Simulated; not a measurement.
What DFT gives for CaS2

```xyz
3
Lattice="3.3234 0.0000 0.0000 -1.6617 2.8782 0.0000 0.0000 -1.9188 6.4862" Properties=species:S:1:pos:R:3 pbc="T T T"
Ca    0.0000    0.0000    0.0000
S     0.0000    0.0000    4.8588
S     0.0000    1.9188    1.6670
```

The numbers come from plane-wave PAW DFT: PBE, no spin polarisation, 420 eV, 11×11×11 Γ-centred k points, cold occupations (width 0.291 eV). Nothing was relaxed.

Task: Is the cell too large or too small?

Result: The pressure is 19.2 GPa (compression positive), so with the atoms held at these fractions the cell would first expand; the forces are large, so a full relaxation may end otherwise. The principal stresses 17.4, 17.4, 22.9 GPa differ, so its shape would change too.

Task: What happens at the Fermi level?

Result: It is a metal, with about 4.9 states/eV a cell as the mean within 0.25 eV of the Fermi level, mostly S p (94 %).

Task: Where is the largest force?

Result: The largest is on S2: 2.91 eV/Å, components (0.00, 0.00, -2.91). It makes 130° with the line to a nearest neighbour, Ca1 at 2.52 Å.

Task: How is the charge shared?

Result: Bader charges in e: Ca +1.24, S -0.62. In the mean Ca gives up most and S takes most.

Task: What do density and ELF say about some of the short contacts?

Result: Ca–S at 2.52 Å: least valence density 0.33 e/Å³ and ELF 0.18 there. Both are smooth PAW fields, read partly inside the augmentation spheres.

Task: Is it stable against the elements?

Result: 0.04 eV an atom against the elements' usual phases (free molecules for gases, crystals otherwise, with no correction for O₂ or N₂), too near zero to call. Relaxing would lower it.

Origin: a known structure type with other elements, at an estimated volume, so it need not be a known compound. Caveats: many states at the Fermi level without spin polarisation, so a magnetic state may lie lower; atoms or cell far from equilibrium; wide smearing.

The run behind this (3 atoms in its input) took 28 s on one thread (processor not recorded). The program was a development build.
